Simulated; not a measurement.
Computed with DFT PBE, scalar-relativistic, plane waves, PAW. All cells share a 420 eV cutoff and Γ-centred k meshes spaced about 0.3 Å⁻¹ or finer (0.25 for metals, 2π included). No spin polarisation.

Temperature and zero-point effects are left out.

Two forms of LaPt2 were relaxed alike.

A.

```xyz
3
Lattice="4.5113 0.0000 0.0000 -2.2557 3.9069 0.0000 0.0000 0.0000 3.9605" Properties=species:S:1:pos:R:3 pbc="T T T"
La    0.0000    0.0000    0.0000
Pt    0.0000    2.6046    1.9803
Pt    2.2557    1.3023    1.9803
```

B.

```xyz
6
Lattice="4.2214 0.0000 0.0000 0.0000 4.2214 0.0000 0.0000 0.0000 7.4055" Properties=species:S:1:pos:R:3 pbc="T T T"
La    0.0000    2.1107    2.3763
La    2.1107    0.0000    5.0292
Pt    0.0000    0.0000    0.0000
Pt    2.1107    2.1107    0.0000
Pt    0.0000    2.1107    5.4766
Pt    2.1107    0.0000    1.9289
```

**Question.** Which is lower in energy, and by how much?

**Answer.** A is lower, by 74 meV/atom. A has the AlB2 type, space group P6/mmm (No. 191), 23.3 Å³/atom and no gap on its mesh; B has the Cu2Sb type, space group P4/nmm (No. 129), 22.0 Å³/atom and no gap. Counting all near atoms (those within 1.25 times the shortest distance at each site; a plus sign parts nearer from farther groups; a slash parts the counts of unlike sites), A has La 12+2, Pt 3 and B has La 9, Pt 9/12. The lower one is the more open, so pressure narrows the difference. In A, around La lie 12 Pt at 3.27 Å, 2 La at 3.96 Å and 6 La at 4.51 Å; Pt is surrounded by 3 Pt at 2.60 Å and 6 La at 3.27 Å. In B, La has 9 Pt at 3.02–3.18 Å and 8 La at 3.99–4.22 Å; Pt on a site of symmetry -4m2 has 8 Pt at 2.86–2.98 Å and 4 La at 3.18 Å; Pt on a site of symmetry 4mm is surrounded by 4 Pt at 2.86 Å and 5 La at 3.02–3.10 Å. Both come from trial cells of a structure search, whose lowest cell (cubic Laves (C15) type, Fd-3m, 20.2 Å³/atom) lies 89 meV/atom below the lower of the two. The part of the Crystallography Open Database at hand lists LaPt2 in space group No. 227, which no cell shown has.

These runs have no spin–orbit coupling, which can matter for Pt. A magnetic state wasn't ruled out in cells without spin, among them P6/mmm. Cells relaxed within their symmetry can be saddle points. Some structure types and database cells were kept out of the candidates from the start, so a known form may be missing.

Time and hardware: 3 of the runs behind this (PBE cell relaxation; inputs of 3 to 6 atoms) took 53 to 93 s of wall time each, on one thread of AMD EPYC 7R43 (Zen 3). Launch command: `dft run input.yaml --threads 1 --pin off --max-ram 2560MiB --backend cpu --events-out ev --progress --plain --runs-dir out`. The hosts were shared, so the times are rough. The program was a development build.
